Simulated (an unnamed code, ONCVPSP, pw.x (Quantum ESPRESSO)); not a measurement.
**From atom to crystal: ONCV potential for Sn**

- Element: tin
- Generator: ONCVPSP 4.0.1
- Type: optimised norm-conserving Vanderbilt (ONCV)
- Functional: PBE
- Relativity: scalar-relativistic
- Frozen core: [Kr] 4d10
- Valence charge: 4
- Reference configuration: 5s2 5p2
- Partial waves: 5s: rc 2.10 bohr, ncon 5, nbas 8, qcut 2.8 1/bohr, 2 projectors, debl 2.1 Ha; 5p: rc 2.80 bohr, ncon 4, nbas 7, qcut 3.1 1/bohr, 2 projectors, debl 0.6 Ha; d scattering state at 0.24 Ha: rc 2.80 bohr, ncon 3, nbas 6, qcut 3.5 1/bohr, 1 projector
- Local potential: polynomial inside 1.70 bohr (lpopt 5, dvloc0 0 Ha)
- Core correction: polynomial model core, fcfact 0.3

Crystal test: bcc Sn in pw.x 7.5, no spin, 12³ k-points, Fermi–Dirac smearing 0.01 Ry, cutoffs 70/280 Ry. The lattice is a test structure that the element need not adopt, and mesh and smearing are coarse.

pw.x input:

```
&control
  calculation='scf', prefix='x', pseudo_dir='./', outdir='./tmp', tstress=.true., disk_io='none'
/
&system
  ibrav=0, nat=1, ntyp=1, ecutwfc=70, ecutrho=280, nbnd=9,
  occupations='smearing', smearing='fd', degauss=0.01
/
&electrons
  conv_thr=1e-09, mixing_beta=0.4, electron_maxstep=70
/
ATOMIC_SPECIES
Sn 1.0 Sn.UPF
CELL_PARAMETERS angstrom
  -1.90809107 1.90809107 1.90809107
  1.90809107 -1.90809107 1.90809107
  1.90809107 1.90809107 -1.90809107
ATOMIC_POSITIONS crystal
Sn 0.0000 0.0000 0.0000
K_POINTS automatic
12 12 12 0 0 0
```

```bash
pw.x < Sn.scf.in > Sn.scf.out
```

How does the run end?

It converges; the pressure is -1.62 GPa against -0.26 GPa from all-electron LAPW. This is a poor potential for the solid. The log shows:

```
     using ibrav=0 with symmetry is DISCOURAGED, use correct ibrav instead
     lattice parameter (alat)  =       6.2454  a.u.
     unit-cell volume          =     187.5227 (a.u.)^3
     number of electrons       =         4.00
     number of Kohn-Sham states=            9
     kinetic-energy cutoff     =      70.0000  Ry
     charge density cutoff     =     280.0000  Ry
     scf convergence threshold =      1.0E-09
     Exchange-correlation= PBE
     number of k points=    72  Fermi-Dirac smearing, width (Ry)=  0.0100
     iteration #  1     ecut=    70.00 Ry     beta= 0.40
     total energy              =     -10.55189567 Ry
     estimated scf accuracy    <       0.00226301 Ry
     iteration #  2     ecut=    70.00 Ry     beta= 0.40
     total energy              =     -10.55167565 Ry
     estimated scf accuracy    <       0.00066751 Ry
     iteration #  3     ecut=    70.00 Ry     beta= 0.40
     total energy              =     -10.55172680 Ry
     estimated scf accuracy    <       0.00000295 Ry
     iteration #  4     ecut=    70.00 Ry     beta= 0.40
     total energy              =     -10.55172881 Ry
     estimated scf accuracy    <       0.00000011 Ry
     iteration #  5     ecut=    70.00 Ry     beta= 0.40
     total energy              =     -10.55172884 Ry
     estimated scf accuracy    <       0.00000002 Ry
     iteration #  6     ecut=    70.00 Ry     beta= 0.40
     the Fermi energy is     6.2460 ev
!    total energy              =     -10.55172884 Ry
     estimated scf accuracy    <          6.1E-11 Ry
     smearing contrib. (-TS)   =      -0.00265769 Ry
     The total energy is F=E-TS. E is the sum of the following terms:
     one-electron contribution =       3.44272466 Ry
     hartree contribution      =       0.05821939 Ry
     xc contribution           =      -5.97576996 Ry
     ewald contribution        =      -8.07424525 Ry
     convergence has been achieved in   6 iterations
          total   stress  (Ry/bohr**3)                   (kbar)     P=      -16.21
     Message from routine punch:
     Nothing written, as per user request (disk_io='none')
```

Cost: one of the runs behind this, made with ONCVPSP, took 3.7 s on one thread of Intel Xeon Platinum 8488C. The command was `oncvpsp.x < Sn.dat > Sn.out`. The host was shared with other jobs.
